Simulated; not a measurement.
**Two states of CuF2**

```
Cu F
1.0
     4.75025    0.00000    0.00000
     0.00000    4.75025    0.00000
     0.00000    0.00000    3.12259
Cu F
2 4
Cartesian
  0.0000 0.0000 0.0000
  2.3751 2.3751 1.5613
  1.4441 1.4441 0.0000
  3.3062 3.3062 0.0000
  3.8192 0.9310 1.5613
  0.9310 3.8192 1.5613
```

Single point with PBE, with U_eff = 5.77 eV on Cu d (all-electron-ortho-atomic projectors). Cutoff 420 eV, PAW datasets, 4×4×6 (shifted by 0.5, 0.5, 0 steps) k mesh, fermi-dirac filling (width 0.1 eV).

State A: Cu1 up, Cu2 up (collinear spin). State B: Cu1 down, Cu2 up (collinear spin).

Problem. Compare the two self-consistent states.

Solution. State B is lower by 3.1 meV an atom at zero smearing.

| state | free energy (meV/atom) | largest moment in a small sphere (μB) | net moment (μB/cell) | gap on mesh (eV) | pressure (GPa) | largest force (eV/Å) |
| --- | --- | --- | --- | --- | --- | --- |
| A | 3.1 | 0.83 | 2.00 | 1.65 | 1.6 | 0.99 |
| B | 0.0 | 0.82 | 0.00 | 2.01 | 1.5 | 1.01 |

Origin: a known structure type with other elements, at an estimated volume, so it need not be a known compound. Caveats: an odd or shifted mesh can miss the band edges, so this level's true gap may be smaller.

Of two timed runs behind this (inputs of 6 atoms), the shorter needed 50 s of wall time and the longer 59 s, on one thread (processor not recorded). The program was a development build.
